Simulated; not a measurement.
# RbLuSe2 (NaFeO2 type): exact exchange against the cheap answer

An exercise on one series of results from a longer session: the logs are not shown, and one member is left open.

Program: an electronic-structure code. Level of theory: DFT at several levels, plane waves, PAW. These are calculated values, not measurements.

2 further runs of the same task are left out: 1 that didn't finish, 1 set aside as unsound or not needed.

### The starting structure

It takes space group R-3m (No. 166, trigonal). The conventional cell has a = 4.126 Å, b = 4.126 Å, c = 23.656 Å, α = 90.00°, β = 90.00°, γ = 120.00°. Rb (site symmetry -3m) is surrounded by 6 Se at 3.39 Å. Lu (site symmetry -3m) is surrounded by 6 Se at 2.84 Å. Se (site symmetry 3m) has 3 Lu at 2.84 Å and 3 Rb at 3.39 Å as nearest neighbours.

As a file:

```xyz
4
Lattice="2.0629 1.1910 7.8854 -2.0629 1.1910 7.8854 0.0000 -2.3820 7.8854" Properties=species:S:1:pos:R:3 pbc="T T T"
Rb    0.0000    0.0000   11.8282
Lu    0.0000    0.0000    0.0000
Se    0.0000    0.0000    6.3480
Se    0.0000    0.0000   17.3083
```

At PBE, an earlier run found 1.31 GPa for this cell of 29.060 Å³/atom (6×6×6 mesh), gap on the mesh 1.91 eV.

The cell stays fixed from here on.

Levels to run, all on a 4×4×4 mesh: PBE; PBE0 form (fraction 1/ε∞); HSE06 form (fraction 0.45, screening 0.1 Å⁻¹); PBE0 form (fraction 0.1); HSE06 form (fraction 0.2). Hardware: 4 threads of Intel Xeon Platinum 8488C (Sapphire Rapids), shared host.

Set-up of the first run:

File input.yaml:

```yaml
crystal:
  lattice:
    - [2.0628525686, 1.1909884858, 7.8854341416]
    - [-2.0628525686, 1.1909884858, 7.8854341416]
    - [0.0, -2.3819769716, 7.8854341416]
  atoms:
    - { symbol: Rb, position: [0.5, 0.5, 0.5] }
    - { symbol: Lu, position: [0.0, 0.0, 0.0] }
    - { symbol: Se, position: [0.2683437033, 0.2683437033, 0.2683437033] }
    - { symbol: Se, position: [0.7316562967, 0.7316562967, 0.7316562967] }
basis:
  ecutwfc: 420
  ecutrho_ratio: 4
kpoints:
  mp_grid: { grid: [4, 4, 4] }
hamiltonian:
  xc: pbe
scf:
  occupations: { method: gaussian, width: 0.05 }
output:
  forces: true
  stress: true
  eigenvalues: true
  populations: true
  hubbard: { sites: [{ species: Lu, l: f }] }
  write_density: true
  write_potential: true
  elf: true
  volumetric_format: npy
```

Command:

```console
dft run input.yaml --threads 4 --pin off --max-ram 6144MiB --backend cpu --events-out ev --progress --plain --runs-dir out
```

Among the steps run: PBE; PBE0 form (fraction 1/ε∞); HSE06 form (fraction 0.45, screening 0.1 Å⁻¹); PBE0 form (fraction 0.1); HSE06 form (fraction 0.2).

One of the session's tables, all rows but one given; the rest of the session is left out.

```
                                        level  gap on the mesh (eV)  pressure (GPa)
                                          PBE                  1.90             1.4
                    PBE0 form (fraction 1/ε∞)                  3.02             1.1
HSE06 form (fraction 0.45, screening 0.1 Å⁻¹)                  4.10             0.6
                     PBE0 form (fraction 0.1)                     ?               ?
                    HSE06 form (fraction 0.2)                  2.60             1.1
```

Estimate the missing values for PBE0 form (fraction 0.1).

As computed: gap on the mesh (eV): 2.52; pressure (GPa): 1.2. In the column «gap on the mesh (eV)» it lies between PBE (1.90) and HSE06 form (fraction 0.2) (2.60).

Against 1.90 eV at PBE, the runs with exact exchange give 2.52 (PBE0 form (fraction 0.1)) to 4.10 eV (HSE06 form (fraction 0.45, screening 0.1 Å⁻¹)). Gaps are over this coarse mesh alone, and total energies of different levels can't be compared. The program warned that the SCF threshold is loose for the stress of this hybrid run.

Caveats from the session: Warnings in the runs' records: stress exchange threshold loose, stress scf threshold loose.

Run times: 6 timed runs behind this (inputs of 4 atoms) took 1.2 to 85 s of wall time each (median 28 s), on 4 threads of Intel Xeon Platinum 8488C (Sapphire Rapids). Among them: PBE single point, 1.2 s; PBE fixed-volume relaxation, 10 s. The times give a sense of scale, and aren't a controlled comparison. The machines were shared, and the program was a development build.
